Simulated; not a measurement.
CuLaS₂ as one 4-atom ordering (R-3m) on the rocksalt lattice, relaxed with r2SCAN, was run under altered settings. All numbers are computed, without spin polarisation but where a row says otherwise.

```
Cu La S
1.0
     2.06599    1.19280    5.70306
    -2.06599    1.19280    5.70306
     0.00000   -2.38560    5.70306
Cu La S
1 1 2
Direct
  0.00000 0.00000 0.00000
  0.50000 0.50000 0.50000
  0.25966 0.25966 0.25966
  0.74034 0.74034 0.74034
```

The base run's other keys:
```yaml
kpoints:
  mp_grid: { grid: [4, 4, 4] }
hamiltonian:
  xc: hse06
scf:
  occupations: { method: fixed }
  n_extra_bands: 5
```

It takes 22 iterations with 1633 plane waves at 420 eV and 13 k points, and leaves a mean stress of +0.39 GPa. The gap over this mesh is 2.371 eV. It ran on 4 threads of Arm Neoverse V1, with other jobs on the host.

Outcomes, with energy and stress as changes against the base:
```tsv
setting	outcome	ΔF (meV/atom)	Δ mean stress (GPa)	gap on the mesh (eV)	iterations	wall time
PBE hybrid, exx coeff 0.35, omega 0.5 1/Å	converged	–	+0.4	2.075	21	25 s
PBE hybrid, exx coeff 1.5, omega 0.2078 1/Å	refused	–	–	–	–	0.02 s
hamiltonian.dispersion: d3bj	converged	-516	-4.0	2.371	22	25 s
scf.occupations: cold 0.05	converged	0.0	0.0	2.371	21	25 s
```
A dash marks a value that wasn't obtained or can't be compared. Stress is positive in compression. The base took 25 s.

- PBE hybrid, exx coeff 0.35, omega 0.5 1/Å. That is 35 % exact exchange, screened with ω = 0.5 1/Å, against HSE06's 25 % screened at 0.208 1/Å. The mean stress moves by +0.4 GPa and the gap on the mesh by -0.296 eV (to 2.075). Totals of different functionals aren't comparable.
- PBE hybrid, exx coeff 1.5, omega 0.2078 1/Å. It is rejected at once. Error: invalid value for `hamiltonian.xc.exx.coeff`: must be finite and in (0, 1]; got 1.5
- hamiltonian.dispersion: d3bj. The free energy moves by -516 meV an atom, the mean stress by -4.0 GPa and the gap on the mesh by 0.000 eV (to 2.371). A pairwise correction adds to energy, forces and stress and leaves the bands alone.

Within 1 meV an atom, 0.1 GPa and 0.005 eV of the base stay: scf.occupations: cold 0.05.

The runs are scalar-relativistic, without spin-orbit coupling.

The stress of a hybrid is loosely converged in these runs.

The meshes of the hybrids are coarse, so their gaps aren't converged to the digits shown.
